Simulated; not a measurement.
# EuCl2 (Fm-3m): a series of runs

The runs below take EuCl2 through single point, with LDA+U, PBE+U.

All numbers are computed with an electronic-structure code; they aren't measurements. Logs are shortened: lines on timing, memory, paths and dates and some standing lists are left out, and cuts for length are marked.

### Step 1. The crystal as given

It takes space group Fm-3m (No. 225, cubic). The conventional cell has a = 7.142 Å, b = 7.142 Å, c = 7.142 Å, α = 90.00°, β = 90.00°, γ = 90.00°. Eu (site symmetry m-3m) is surrounded by 8 Cl at 3.09 Å. Cl (site symmetry -43m) is surrounded by 4 Eu at 3.09 Å.

The cell comes from a database or a generator and needn't be the stable form of this composition.

### Step 2. Single point, LDA+U, collinear spin, program default start

Contents of input.yaml:

```yaml
crystal:
  lattice:
    - [0.0, 3.57117409, 3.57117409]
    - [3.57117409, 0.0, 3.57117409]
    - [3.57117409, 3.57117409, 0.0]
  atoms:
    - { symbol: Eu, position: [0.0, 0.0, 0.0] }
    - { symbol: Cl, position: [0.25, 0.25, 0.25] }
    - { symbol: Cl, position: [0.75, 0.75, 0.75] }
hamiltonian:
  xc: lda
  pseudopotentials: { kind: paw }
  hubbard: { sites: [{ species: Eu, l: f, u_eff: 3.0 }] }
magnetization:
  spin_polarized: true
kpoints:
  mp_grid: { grid: [5, 5, 5] }
scf:
  occupations: { method: gaussian, width: 0.05 }
output:
  forces: true
  stress: true
  eigenvalues: true
```

Potentials or basis: built-in PAW.

The run is started by

```bash
dft run input.yaml --threads 2 --pin off --max-ram 5632MiB --backend cpu --events-out ev --progress --plain --runs-dir out
```

The log of the run:

```text
Warning: RAYON_NUM_THREADS=2 ignored (pool sized by the plan → 2); use --threads N
Eu: projections on atomic orbitals take those of the free atom [Kr 4d10] 4f7 5s2 5p6 5d0 6s2, of charge +0.00 (hamiltonian.pseudopotentials.projection_atoms); the dataset's partial waves leave at most 1.0e-3 of an orbital's norm unspanned inside its sphere
Cl: projections on atomic orbitals take those of the free atom [Ne] 3s2 3p5, of charge +0.00 (hamiltonian.pseudopotentials.projection_atoms); the dataset's partial waves leave at most 2.1e-7 of an orbital's norm unspanned inside its sphere
band count auto-derived: 23 (N_el = 31.0; filled up to band 16; 20 by the electrons, moments and atoms)
Engine: dft, x86_64-unknown-linux-gnu
Pseudopotentials: kind: paw
Pseudopotential: Eu, paw, valence charge 17, recommended cutoff 420 eV (normal), Eu.paw
Pseudopotential: Cl, paw, valence charge 7, recommended cutoff 420 eV (normal), Cl.paw
Functional definition: SPW92
  exchange = slater_x
  correlation = pw_c
Crystal: 3 atoms, lattice volume = 91.088 Å³
Basis set: ecut = 420 eV, 1807 PW (Γ)
Bands: 27, of which v1, the nominal top of the filled ones, is band 16 counted from 1 (15 counted from 0)
Symmetry: 48 space group operations
Space group: Fm-3m (ITA 225), of the structure as read, at distance tolerance 4.5e-5 Å
k-points: 10 of 125
Non-local potential: Eu, projectors of the file, l = 0: 3, l = 1: 2, l = 2: 2, l = 3: 3
Non-local potential: Cl, projectors of the file, l = 0: 2, l = 1: 2, l = 2: 2
PAW form: soft (Blöchl's): semilocal exchange-correlation on the pseudo side does not see the compensation charge
PAW frozen core: Eu, regenerated for the run's functional, and the local potential with it (the file was generated under x = pbe(κ = 0.804, μ = 0.2195149727645171), c = pbe(β = 0.06672455060314922))
PAW frozen core: Cl, regenerated for the run's functional, and the local potential with it (the file was generated under x = pbe(κ = 0.804, μ = 0.2195149727645171), c = pbe(β = 0.06672455060314922))
PAW one-centre angular grid: Eu, 590 points (default); XC on 64 Gauss nodes
PAW one-centre angular grid: Cl, 110 points (default); XC on 64 Gauss nodes
Initial density: superposition of atomic densities (chi_scale 0.1, normalization cell)
Initial wavefunctions: pseudopotential atomic-orbital guess
Functional: x = slater, c = lda
SCF iter   1: F=—  HF=-10658.987318 eV  |F-HF|=—  |Δ(HF+E_count)|=         —  Δρ=3.21e-2 (↑3.21e-2 ↓1.80e-2)  dr2=8.98e-1  dr2_m=3.97e-1  M=6.973 μB ∫|m|=6.995 μB  β_m=0.30  ethr=3.10e-3  ⟨swp⟩=6.2  Hψ=2544  notcnv=0
preconditioner: auto → Kerker (q_TF=auto, 2.280 Å⁻¹)  [metal: Δε(μ)=0.016 eV  Ē_g=10.135 eV  σ=0.050 eV  W_gap=0.18  n_scr=14 (ndim 8)  ℏωp=18.7 eV  f_vac=0.043  D(μ)=5.45/eV (n_scr^D=58)]
spin=Collinear: Kerker preconditioning applied to the charge; magnetization (m = ρ↑ − ρ↓) channel mixes plain (no charge-response kernel on spin).
SCF iter   2: F=—  HF=-10658.735962 eV  |F-HF|=—  |Δ(HF+E_count)|=   2.51e-1  Δρ=1.36e-2 (↑1.36e-2 ↓1.28e-2)  dr2=3.63e-1  dr2_m=1.01e-1  M=6.979 μB ∫|m|=7.007 μB  β_m=0.39  ethr=2.90e-3  ⟨swp⟩=2.0  Hψ=931  notcnv=0  defer=1
SCF iter   3: F=—  HF=-10659.088298 eV  |F-HF|=—  |Δ(HF+E_count)|=   3.52e-1  Δρ=1.87e-2 (↑1.87e-2 ↓6.60e-3)  dr2=2.56e-1  dr2_m=1.04e-1  M=6.984 μB ∫|m|=7.045 μB  β_m=0.40  ethr=1.17e-3  ⟨swp⟩=1.4  Hψ=559  notcnv=0
SCF iter   4: F=—  HF=-10659.350431 eV  |F-HF|=—  |Δ(HF+E_count)|=   2.62e-1  Δρ=1.16e-2 (↑1.16e-2 ↓2.22e-3)  dr2=1.30e-1  dr2_m=2.72e-2  M=6.984 μB ∫|m|=7.068 μB  β_m=0.50  ethr=8.25e-4  ⟨swp⟩=2.9  Hψ=1030  notcnv=0
SCF iter   5: F=—  HF=-10659.909280 eV  |F-HF|=—  |Δ(HF+E_count)|=   5.59e-1  Δρ=9.41e-3 (↑9.41e-3 ↓1.01e-3)  dr2=9.46e-2  dr2_m=1.77e-2  M=6.984 μB ∫|m|=7.074 μB  β_m=0.72  ethr=4.20e-4  ⟨swp⟩=2.8  Hψ=1203  notcnv=0
SCF iter   6: F=—  HF=-10660.327178 eV  |F-HF|=—  |Δ(HF+E_count)|=   4.18e-1  Δρ=3.14e-3 (↑3.14e-3 ↓7.43e-4)  dr2=2.19e-2  dr2_m=1.86e-3  M=6.984 μB ∫|m|=7.072 μB  β_m=0.86  ethr=3.05e-4  ⟨swp⟩=3.5  Hψ=1378  notcnv=0
SCF iter   7: F=—  HF=-10660.403040 eV  |F-HF|=—  |Δ(HF+E_count)|=   7.59e-2  Δρ=2.46e-3 (↑2.46e-3 ↓4.39e-4)  dr2=6.77e-3  dr2_m=1.40e-3  M=6.984 μB ∫|m|=7.067 μB  β_m=0.91  ethr=7.07e-5  ⟨swp⟩=3.0  Hψ=1265  notcnv=0
SCF iter   8: F=—  HF=-10660.516668 eV  |F-HF|=—  |Δ(HF+E_count)|=   1.14e-1  Δρ=2.35e-4 (↑2.35e-4 ↓1.34e-4)  dr2=2.57e-4  dr2_m=6.80e-6  M=6.984 μB ∫|m|=7.066 μB  β_m=0.95  ethr=2.18e-5  ⟨swp⟩=3.2  Hψ=1290  notcnv=0
SCF iter   9: F=—  HF=-10660.527041 eV  |F-HF|=—  |Δ(HF+E_count)|=   1.04e-2  Δρ=1.64e-3 (↑1.64e-3 ↓5.10e-5)  dr2=2.13e-3  dr2_m=5.69e-4  M=6.984 μB ∫|m|=7.064 μB  β_m=0.95  ethr=8.27e-7  ⟨swp⟩=2.5  Hψ=1174  notcnv=0
SCF iter  10: F=—  HF=-10660.639722 eV  |F-HF|=—  |Δ(HF+E_count)|=         —  Δρ=6.15e-3 (↑6.15e-3 ↓1.32e-4)  dr2=3.13e-2  dr2_m=8.03e-3  M=7.000 μB ∫|m|=7.091 μB  β_m=0.95  ethr=8.27e-7  ⟨swp⟩=3.0  Hψ=1212  notcnv=0
Mixer restart at iter 10: flushing history
SCF iter  11: F=—  HF=-10660.672148 eV  |F-HF|=—  |Δ(HF+E_count)|=   3.24e-2  Δρ=3.75e-3 (↑3.75e-3 ↓6.36e-4)  dr2=8.40e-3  dr2_m=2.90e-3  M=7.000 μB ∫|m|=7.083 μB  β_m=0.75  ethr=8.27e-7  ⟨swp⟩=4.3  Hψ=1804  notcnv=0
SCF iter  12: F=—  HF=-10660.658169 eV  |F-HF|=—  |Δ(HF+E_count)|=   1.40e-2  Δρ=1.04e-3 (↑1.04e-3 ↓2.94e-4)  dr2=2.52e-3  dr2_m=1.54e-4  M=7.000 μB ∫|m|=7.085 μB  β_m=0.76  ethr=8.27e-7  ⟨swp⟩=3.7  Hψ=1448  notcnv=0
SCF iter  13: F=—  HF=-10660.657796 eV  |F-HF|=—  |Δ(HF+E_count)|=   3.72e-4  Δρ=1.96e-4 (↑1.96e-4 ↓1.93e-4)  dr2=3.97e-4  dr2_m=1.36e-6  M=7.000 μB ∫|m|=7.083 μB  β_m=0.88  ethr=8.27e-7  ⟨swp⟩=2.2  Hψ=1069  notcnv=0
SCF iter  14: F=—  HF=-10660.657737 eV  |F-HF|=—  |Δ(HF+E_count)|=   5.88e-5  Δρ=9.50e-5 (↑9.50e-5 ↓5.74e-5)  dr2=4.54e-5  dr2_m=1.49e-6  M=7.000 μB ∫|m|=7.083 μB  β_m=0.94  ethr=8.27e-7  ⟨swp⟩=2.5  Hψ=856  notcnv=0
Initial density: handed on by an earlier stage of this run
iter 1 solved again at ethr=1.49e-7 eV; its pass at ethr=3.23e-6 eV (dr2=4.61e-5 eV) is discarded
SCF iter   1: F=—  HF=-10660.657738 eV  |F-HF|=—  |Δ(HF+E_count)|=         —  Δρ=9.37e-5 (↑9.37e-5 ↓5.73e-5)  dr2=4.54e-5  dr2_m=1.41e-6  M=7.000 μB ∫|m|=7.082 μB  ethr=1.49e-7  ⟨swp⟩=2.0  Hψ=4014  notcnv=0
iteration 1: the SCF starts in the orbital order of the open f shells that the search before it chose, by its bands or by converging an SCF in each of two, with that order's moments; no other order was found more than 0.2 meV higher (one found slightly lower counts as degenerate)
preconditioner: auto → none  [insulator: Δε(μ)=2.167 eV  Ē_g=13.161 eV  σ=0.050 eV  W_gap=1.00  n_scr=14 (ndim 8)  ℏωp=21.0 eV  f_vac=0.120  D(μ)=0.00/eV (n_scr^D=0)  ε∞_Penn≈3.5]
SCF iter   2: F=—  HF=-10660.657767 eV  |F-HF|=—  |Δ(HF+E_count)|=   2.95e-5  Δρ=1.26e-4 (↑1.26e-4 ↓3.23e-5)  dr2=2.12e-5  dr2_m=2.33e-6  M=7.000 μB ∫|m|=7.082 μB  β_m=0.30  ethr=1.46e-7  ⟨swp⟩=2.0  Hψ=834  notcnv=0
SCF iter   3: F=—  HF=-10660.657757 eV  |F-HF|=—  |Δ(HF+E_count)|=   1.01e-5  Δρ=1.18e-5 (↑1.18e-5 ↓1.08e-5)  dr2=5.23e-7  dr2_m=5.53e-9  M=7.000 μB ∫|m|=7.082 μB  β_m=0.31  ethr=6.82e-8  ⟨swp⟩=2.0  Hψ=770  notcnv=0
SCF iter   4: F=-10660.657757 eV  HF=-10660.657757 eV  |F-HF|=3.28e-8  |Δ(HF+E_count)|=   1.61e-7  Δρ=6.45e-6 (↑6.45e-6 ↓5.36e-6)  dr2=9.33e-8  dr2_m=2.29e-9  M=7.000 μB ∫|m|=7.082 μB  ethr=3.23e-10  ⟨swp⟩=6.2  Hψ=2393  notcnv=0
SCF 1 converged in 4 iterations: F = -10660.657757 eV  dr2 = 9.33e-8
SCF converged after 18 iterations (14 of them in the search for the orbital order of the open f shells)
Magnetization: 7.0000 μB (19.0000 up, 12.0000 down)
Absolute magnetization: 7.0824 μB (∫|ρ↑−ρ↓|, with the PAW one-centre terms)
Spin contamination: 0.0058 ħ² per cell (⟨S²⟩ above its minimum at these occupations)
Per-site moments (μB) at R_I (Å): [(6.901646259426016, 1.2757500868516696), (-0.01556958725094915, 1.27575008685167), (-0.015569587250949056, 1.2757500868516696)]
Free energy (F): -10660.657757 eV
Harris-Foulkes:  -10660.657757 eV  (|F-HF|=3.28e-8)
Internal energy: -10660.657757 eV  (E = F + TS)
E sigma→0 (E₀):  -10660.657757 eV
Fermi energy:    6.516102 eV
--- Per-component energies (eV) ---
  E_band       = -118.819489
  E_kinetic    = 666.755109
  E_local      = -2886.392160  (includes V_loc(G=0)·N_el)
  E_nonlocal   = 551.972014
  E_hartree    = 1116.409576
  E_xc         = -384.277576
  E_vxc        = -441.254846  (∫ρ·V_xc dr)
  E_hubbard    = 0.034525  (on-site DFT+U / exact-exchange correction)
  E_vhub       = -10.442706  (the Hubbard potential's part of the band-sum identity)
  E_paw        = -7445.609112  (= ΣΔE_a)
  E_vpaw       = -232.283827  (= ΣTr[D̂ρ^β])
  E_aug_tail   = 0.000199  (compensation charges beyond the density's cutoff)
  E_ewald      = -2281.066204
  E_core_change = 1.515872  (= ΣΔE_core)
  E_smearing   = -0.000000  (= −TS)
  E_closure    = -0.000000  (closes the sum)
  Σ components = -10660.657757   (vs F -10660.657757, Δ=0.00e0)
--- Forces (eV/Å), atoms counted from 1 ---
  atom   1  Eu     0.00000000    -0.00000000     0.00000000
  atom   2  Cl    -0.00000000    -0.00000000     0.00000000
  atom   3  Cl     0.00000000     0.00000000     0.00000000
  max |Σ_I F_I| component: 1.16e-18 eV/Å
--- Stress (GPa, compression-positive) ---
       -5.462861      -0.000000       0.000000
       -0.000000      -5.462861      -0.000000
       -0.000000       0.000000      -5.462861
  P = ⅓ Tr σ = -5.4629 GPa (-54.629 kbar)
--- Band table (eV; the first three rows and the last of 20) ---
  k-point 0 ↑: bands = ["-34.7387", "-13.5862", "-13.5862", "-13.5862", "-9.8889", "-9.1462", "1.1440", "1.1440", "1.1440", "2.7790", "2.7790", "2.7790", "5.2789", "5.2789", "5.2789", "5.3187", "5.3746", "5.3746", "5.3746", "7.5940", "8.4519", "8.4519", "11.3659", "11.3659", "11.3659", "11.7614", "11.7614"]
  k-point 1 ↑: bands = ["-34.7383", "-13.6265", "-13.5891", "-13.5891", "-9.7644", "-9.2145", "1.2770", "1.2770", "1.3755", "2.3714", "2.6009", "2.6009", "5.2708", "5.2708", "5.2795", "5.3055", "5.3378", "5.3514", "5.3514", "8.4252", "8.6916", "8.6916", "10.2615", "10.9435", "10.9435", "12.0335", "12.5367"]
  k-point 2 ↑: bands = ["-34.7377", "-13.6875", "-13.5938", "-13.5938", "-9.5637", "-9.3201", "1.5826", "1.5826", "1.6907", "1.8840", "2.2372", "2.2372", "5.2298", "5.2535", "5.2535", "5.2804", "5.3436", "5.3436", "5.3599", "8.9297", "8.9297", "9.4223", "10.4264", "10.7578", "10.7578", "11.0696", "13.8246"]
  k-point 9 ↓: bands = ["-31.7561", "-11.5886", "-11.4852", "-11.3755", "-9.3093", "-9.2771", "0.9507", "1.2148", "1.8575", "2.2588", "2.8027", "2.9276", "9.0200", "9.8528", "10.2719", "10.2728", "11.1504", "11.6269", "12.4813", "12.5396", "12.5707", "12.6697", "12.7102", "12.7688", "12.7966", "13.1197", "14.1720"]
Occupation matrices written to <dir>
```

Run time: 9.8 s. Hardware: 2 threads of Intel Xeon Platinum 8488C (Sapphire Rapids), shared host; peak memory 0.42 GiB.

What came out:

- Free energy: -10660.6578 eV
- Pressure: -5.5 GPa
- Band gap on the k mesh: 2.16 eV, indirect (least direct gap 2.22 eV)
- Net moment: 7.00 μB per cell
- Absolute moment: 7.08 μB per cell
- Site moments: Eu +6.90; Cl -0.02 μB

Levels at points of the mesh, in eV from the valence-band top:
Spin up:
```
           k point  band 15  band 16  band 17  band 18  band 19  band 20  band 21  band 22  band 23  band 24
(0.00, 0.00, 0.00)    -0.16    -0.12    -0.06    -0.06    -0.06     2.16     3.02     3.02     5.93     5.93
```
Spin down:
| k point | band 8 | band 9 | band 10 | band 11 | band 12 | band 13 | band 14 | band 15 | band 16 | band 17 |
| --- | --- | --- | --- | --- | --- | --- | --- | --- | --- | --- |
| (0.00, 0.00, 0.00) | -4.24 | -4.24 | -2.57 | -2.57 | -2.57 | 2.42 | 3.62 | 3.62 | 6.49 | 6.49 |

Eigenvalues of the final occupation matrices:
```csv
site,spin,trace,eigenvalues
site 1,1,6.99,1.00 1.00 1.00 1.00 1.00 1.00 1.00
site 1,2,0.02,0.00 0.00 0.00 0.00 0.00 0.00 0.01
```

Caveat: the magnetic or orbital state may not be the lowest; odd divisions of the mesh miss points on the zone boundary, where band edges often lie, so the gap on the mesh can be too wide; spin-orbit coupling is left out, which moves the levels of the heavy elements; a cell with one magnetic atom can't hold antiferromagnetic order, which such compounds often take; the PAW data sets come from PBE, with cores solved anew for the run's functional, which leaves a small shift of forces and pressure. A k mesh can miss the band edges.

### Step 3. Single point, LDA+U, collinear spin, ferromagnetic start

input.yaml: that of step 2 with these lines changed.

```diff
@@ -6,3 +6,3 @@
   atoms:
-    - { symbol: Eu, position: [0.0, 0.0, 0.0] }
+    - { symbol: Eu, position: [0.0, 0.0, 0.0], spin: 2.0 }
     - { symbol: Cl, position: [0.25, 0.25, 0.25] }
@@ -12,5 +12,7 @@
   pseudopotentials: { kind: paw }
-  hubbard: { sites: [{ species: Eu, l: f, u_eff: 3.0 }] }
+  hubbard: { sites: [{ species: Eu, l: f, u_eff: 5.0 }] }
 magnetization:
   spin_polarized: true
+  initial_magnetization: 2.0
+  spin_locking: { lock_magnetization: hard }
 kpoints:
```

Potentials or basis: built-in PAW.

The run is started by

```bash
dft run input.yaml --threads 2 --pin off --max-ram 5632MiB --backend cpu --events-out ev --progress --plain --runs-dir out
```

It took 5 min on 2 threads of Intel Xeon Platinum 8488C (Sapphire Rapids), shared host; peak memory 0.93 GiB.

Results (log left out):

```yaml
Free_energy: -10653.8952 eV
Pressure: -7.5 GPa
Net_moment: 2.00 μB per cell
Absolute_moment: 3.83 μB per cell
Site_moments: Eu +2.35; Cl -0.05 μB
```

Eigenvalues of the final occupation matrices:
```csv
site,spin,trace,eigenvalues
site 1,1,4.54,0.00 0.00 0.54 1.00 1.00 1.00 1.00
site 1,2,2.02,0.00 0.00 0.00 0.00 0.01 1.00 1.00
```

Caveat: the magnetic or orbital state may not be the lowest; spin-orbit coupling is left out, which moves the levels of the heavy elements; the total moment is fixed, so each spin has its own Fermi level; a cell with one magnetic atom can't hold antiferromagnetic order, which such compounds often take; the PAW data sets come from PBE, with cores solved anew for the run's functional, which leaves a small shift of forces and pressure; the thresholds are loose for stress. The state reached can hang on the start; a lower one may exist.

[end of part 1 of 3]
